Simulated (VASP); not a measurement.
MgS, 12 atoms in the cell. The cell holds a slab with vacuum, 12 atoms: a = 3.663 Å, b = 3.663 Å, c = 26.952 Å, α = 90.00°, β = 90.00°, γ = 90.00°. The cell was built by a generator and needn't be a form met in nature.

```yaml
Program: VASP 6.6.1
Task: relaxation of the atoms
Functional: r2SCAN
Dispersion: rVV10
Potentials_or_basis: VASP PAW PBE potentials, release 64 (Mg, S)
Cutoff: 520 eV
k_mesh: 9 × 9 × 1
Occupations: gaussian, width 0.03 eV
Spin: no spin polarisation
Dipole_correction: yes
Further_INCAR_settings: ALGO = Normal; EDIFF = 1e-06; IBRION = 2; EDIFFG = -0.01; NSW = 90
```

Potentials or basis: VASP PAW PBE potentials, release 64 (Mg, S).

The run is started by

```console
$ cat potpaw_PBE.64/Mg/POTCAR potpaw_PBE.64/S/POTCAR > POTCAR
$ mpirun -np 4 vasp_std > vasp.out
```

Hardware: 4 MPI ranks on Intel(R) Xeon(R) 6975P-C (Granite Rapids), on a shared host.

**Question.** Estimate the wall time of this run.

**Answer.** Run time: 61 min on 4 MPI ranks on Intel(R) Xeon(R) 6975P-C (Granite Rapids), on a shared host, peak memory 1.1 GiB a rank. Counts: scf iterations 233, k points 15, ion steps 10.
